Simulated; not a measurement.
A trial cell of Sn4Se3, before relaxation:

```
Sn Se
1.0
     5.94066    0.00000    0.00000
     0.00000    5.94066    0.00000
     0.00000    0.00000    5.94066
Sn Se
4 3
Direct
  0.72069 0.72069 0.72069
  0.27931 0.27931 0.72069
  0.27931 0.72069 0.27931
  0.72069 0.27931 0.27931
  0.00000 0.00000 0.50000
  0.50000 0.00000 0.00000
  0.00000 0.50000 0.00000
```

These are results of DFT PBE, scalar-relativistic, plane waves, PAW, not measurements. Cutoff 420 eV, Gaussian smearing, Γ-centred meshes. Cell and atoms relax first on a coarse mesh, the cell is then made exact in the group found at 0.06 to 0.08 Å, and last on a converged mesh; the steps can't lower the symmetry of their start. No spin polarisation.

A guess keeps its type if space group and coordination stay and the shape of the cell changes little (axis ratios within about 15 %, angles within 6°); the volume may change.

**Question.** Does this structure survive the relaxation?

**Answer.** It keeps its type. The symmetry stays P-43m (No. 215). The volume per atom grows by 4.3 %, from 30.0 to 31.2 Å³. The shortest distance goes from 2.69 Å (Sn–Se) to 2.84 Å (Sn–Se). Counting neighbours within 15 % of an atom's shortest distance, the start has Se 4, Sn 3 and the end Se 4, Sn 3.

The zero of energy is the elements' standard structures at the same level; no fitted shifts are applied. The references include grey tin.

**Question.** At what energy does it end?

**Answer.** −0.19 eV/atom.

The last run used a 6×6×6 mesh for its 7-atom cell and Gaussian smearing of 0.10 eV. The reference form of Se is held partly by dispersion forces, which this level lacks. Symmetry constrained the relaxation, so the result can be a saddle point. Another cell of the same search, in P4/nmm, lies 107 meV/atom lower, so this cell isn't the stable form at this level.

Time and hardware: 3 of the runs behind this (PBE cell relaxation; inputs of 7 to 14 atoms) took 68 s to 24 min of wall time each, on one thread of Intel Xeon at 2.5 GHz (Skylake/Cascade Lake). Launch command: `dft run input.yaml --threads 1 --pin off --max-ram 2560MiB --backend cpu --events-out ev --progress --plain --runs-dir out`. The hosts were shared, so the times are rough. The program was a development build.
